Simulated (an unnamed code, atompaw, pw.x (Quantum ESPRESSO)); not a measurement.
**pw.x on fcc P: one setting changed**

Potential: PAW, atompaw 4.2.0.5, PBE; core [Ne], reference 3s2 3p3; waves: 3s (bound): rc 1.95 bohr; 3s channel at -0.7 Ry: rc 2.35 bohr; 3p (bound): rc 2.35 bohr; 3p channel at 2.1 Ry: rc 2.35 bohr; 3d channel at 0.1 Ry: rc 2.35 bohr; 3d channel at 1.1 Ry: rc 1.80 bohr; local part: troulliermartins scheme with l = 3 at 0 Ry, radius 1.75 bohr; core correction: smooth core density matched at 2.30 bohr; augmentation: sinc compensation charge, radius 2.00 bohr; PAW radius 2.35 bohr; waves and projectors: custom rrkj gramschmidtortho.

The reference run (k-mesh 14³, cutoffs 40/400 Ry, Fermi–Dirac 0.01 Ry, mixing_beta 0.4, conv_thr 1e-9, no spin) gives -1.05 GPa at 14.767 Å³/atom, where all-electron LAPW gives -1.13 GPa. This run, with its own iteration cap, changes nbnd to 1, a wrong or extreme entry chosen on purpose.

```
&control
  calculation='scf', prefix='x', pseudo_dir='./', outdir='./tmp', tstress=.true., disk_io='none'
/
&system
  ibrav=0, nat=1, ntyp=1, ecutwfc=40, ecutrho=400, nbnd=1,
  occupations='smearing', smearing='fd', degauss=0.01
/
&electrons
  conv_thr=1e-09, mixing_beta=0.4, electron_maxstep=70
/
ATOMIC_SPECIES
P 1.0 P.UPF
CELL_PARAMETERS angstrom
  0.00000000 1.94724573 1.94724573
  1.94724573 0.00000000 1.94724573
  1.94724573 1.94724573 0.00000000
ATOMIC_POSITIONS crystal
P 0.0000 0.0000 0.0000
K_POINTS automatic
14 14 14 0 0 0
```

```bash
pw.x < P.scf.in > P.scf.out
```

**Question.** How does the run end?

**Answer.** It stops with "setup: too few bands". There must be at least as many bands as half the electrons, and more with smearing.

```
Error in routine setup (1):
     too few bands
```

The run took about 0.6 s on one core of a shared host (Intel(R) Xeon(R) 6975P-C, 192 threads, 1512 GiB, load 72).

Quantum ESPRESSO was version 7.5.
